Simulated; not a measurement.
Runs of the program on TePd. It takes space group F-43m (No. 216, cubic). Conventional cell: a = 6.621 Å, b = 6.621 Å, c = 6.621 Å, α = 90.00°, β = 90.00°, γ = 90.00°. Around Pd (site symmetry -43m) lie 4 Te at 2.87 Å. Around Te (site symmetry -43m) lie 4 Pd at 2.87 Å. Measurements of this composition are mostly on another form, of space group No. 194.

```tsv
task	level	spin	cell	points for each segment of the path	gap on the mesh (eV)	pressure (GPa)	relaxed volume (Å³/atom)
relaxation of cell and atoms	PBEsol	off	relaxed	-	none	0.0	26.31
band structure	PBEsol	SOC, no magnetisation	as given	14	none	-11.1	-
relaxation of cell and atoms	PBEsol+D3(BJ)	off	relaxed	-	none	0.0	25.49
relaxation of cell and atoms	PBEsol+D3(BJ)-ATM	off	relaxed	-	none	0.0	25.60
relaxation of cell and atoms	PBEsol+D4	off	relaxed	-	none	0.0	(b)
band structure	PBEsol	off	as given	14	none	(a)	-
```

Alike in all rows: potentials or basis built-in PAW; k mesh 7 × 7 × 7; cutoff (eV) 420; smearing fermi-dirac 0.05 eV.

Estimate the missing entries.

(a) -11.2; (b) 26.34.

Caveats: the PAW data sets come from PBE, with cores solved anew for the run's functional, which leaves a small shift of forces and pressure; the volume moved by over 15 % (some runs); the plane-wave basis is chosen anew once the cell has moved, so the energies of steps on either side of that aren't comparable (some runs); pairwise dispersion overbinds metals, which lowers pressure and volume (some runs); spin-orbit coupling is left out, which moves the levels of the heavy elements (some runs).

A k mesh can miss the band edges, and rows without SOC leave out spin-orbit coupling on Pd, Te.

A gap of «none» marks a metal or a gap under the smearing width.

Cost: 6 timed runs behind this (inputs of 2 atoms) took 11 to 36 s of wall time each (median 13 s), on 2 threads of Arm Neoverse V1. Of these: PBEsol band structure, 11 s; PBEsol cell relaxation, 13 s; PBEsol+D3(BJ) cell relaxation, 13 s; PBEsol+D4 cell relaxation, 13 s; PBEsol band structure with spin-orbit coupling, 36 s. This isn't a like-for-like benchmark. The hosts were shared, so the times are rough. The program was a development build.
